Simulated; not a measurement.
Method: DFT PBE, scalar-relativistic, plane waves, PAW. Settings: cutoff 420 eV, Γ-centred meshes spaced at most about 0.3 Å⁻¹ (2π included), Gaussian smearing. No spin polarisation.

All energies are static (0 K, no zero-point motion).

Compare these two cells of Sn3GeO8, each relaxed at this level.

A.

```
CELL_PARAMETERS angstrom
3.54819 2.04855 2.98799
-3.54819 2.04855 2.98799
0.00000 -4.09710 2.98799
ATOMIC_POSITIONS crystal
Sn 0.50000 0.00000 0.50000
Sn 0.50000 0.50000 0.00000
Sn 0.00000 0.50000 0.50000
Ge 0.00000 0.00000 0.00000
O 0.35162 0.35162 0.35162
O 0.14943 0.68231 0.83827
O 0.83827 0.14943 0.68231
O 0.68231 0.83827 0.14943
O 0.64838 0.64838 0.64838
O 0.85057 0.31769 0.16173
O 0.16173 0.85057 0.31769
O 0.31769 0.16173 0.85057
```

B.

```
CELL_PARAMETERS angstrom
-3.15602 3.35519 3.36373
3.15602 -3.35519 3.36373
3.15602 3.35519 -3.36373
ATOMIC_POSITIONS crystal
Sn 0.00000 0.50000 0.50000
Sn 0.50000 0.25070 0.75070
Sn 0.50000 0.74930 0.24930
Ge 0.00000 0.00000 0.00000
O 0.70140 0.00000 0.70140
O 0.69661 0.50000 0.19662
O 0.18676 0.95384 0.76708
O 0.18676 0.41968 0.23292
O 0.29860 0.00000 0.29860
O 0.30339 0.50000 0.80339
O 0.81324 0.58032 0.76708
O 0.81324 0.04616 0.23292
```

Question: Which would you expect to be lower, and how large is the difference?

Answer: B is lower, by 105 meV/atom. A has Sn and Ge ordered on pyrite sites, space group R-3 (No. 148), 10.9 Å³/atom and a gap of 0.60 eV on its mesh; B has Sn and Ge ordered on rutile sites, space group Immm (No. 71), 11.9 Å³/atom and a gap of 0.67 eV. Counting O atoms around Ge and Sn (those within 1.25 times the shortest such distance or 1.15 times the sum of covalent radii, 1.27 where that leaves under three), A and B both have Sn 6, Ge 6. The lower one is the more open, so pressure narrows the difference. Both come from invented guesses. Shaken at random and relaxed again, A came back. The lowest form computed isn't among them: it has Sn and Ge ordered on rutile sites, space group Cmmm (No. 65), 11.8 Å³/atom and lies 4 meV/atom below the best shown. Checks on A: no imaginary mode at Γ (other wave vectors untested).

Kohn–Sham gaps at this level usually fall short of measured ones. Cells without such a test can be saddle points. Some types were kept out of the candidates beforehand, so the set may lack a known form.
